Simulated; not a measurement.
The calculation used DFT PBE, scalar-relativistic, plane waves, PAW. Settings: cutoff 420 eV, Γ-centred meshes spaced at most about 0.3 Å⁻¹, and about 0.25 Å⁻¹ or finer for metals (2π included), Gaussian smearing. No spin polarisation.

These are static total energies at zero pressure.

Two relaxed structures of CdSe3S:

A.

```
Cd Se S
1.0
     4.27763    0.00000    0.00000
    -2.13882    3.70454    0.00000
     0.00000    0.00000    8.80573
Cd Se S
1 3 1
Direct
  0.00000 0.00000 0.00000
  0.33333 0.66667 0.85218
  0.33333 0.66667 0.14782
  0.00000 0.00000 0.50000
  0.66667 0.33333 0.50000
```

B.

```
Cd Se S
1.0
     4.93402    0.00000    0.00000
     0.00000    4.93402    0.00000
     0.00000    0.00000    5.83025
Cd Se S
1 3 1
Direct
  0.00000 0.00000 0.56785
  0.00000 0.50000 0.32082
  0.00000 0.00000 0.00935
  0.50000 0.00000 0.32082
  0.50000 0.50000 0.21967
```

Question: Which would you expect to be lower, and how large is the difference?

Answer: B is lower, by 9 meV/atom. A has space group P-6m2 (No. 187), 27.9 Å³/atom and no gap on its mesh; B has space group P4mm (No. 99), 28.4 Å³/atom and no gap. Counting Cd or Se atoms around S (for each partner element, those within 1.25 times its shortest distance or 1.15 times the sum of covalent radii, where it is the nearest in units of that sum or under 1.3), A has S 3 and B has S 4. A holds Se–Se pairs (shortest 2.60 Å); in B the shortest Se–Se distance is 3.06 Å. Even the lower one lies +0.23 eV/atom against the reference forms of the elements (uncorrected), so neither is stable at this level. Both come from invented guesses.

For metals, differences of a few meV/atom aren't resolved. Weakly bound directions are ill-defined at this level, which has no dispersion term (P-6m2), and this can change margins and order among such cells. Cells relaxed within their symmetry can be saddle points.
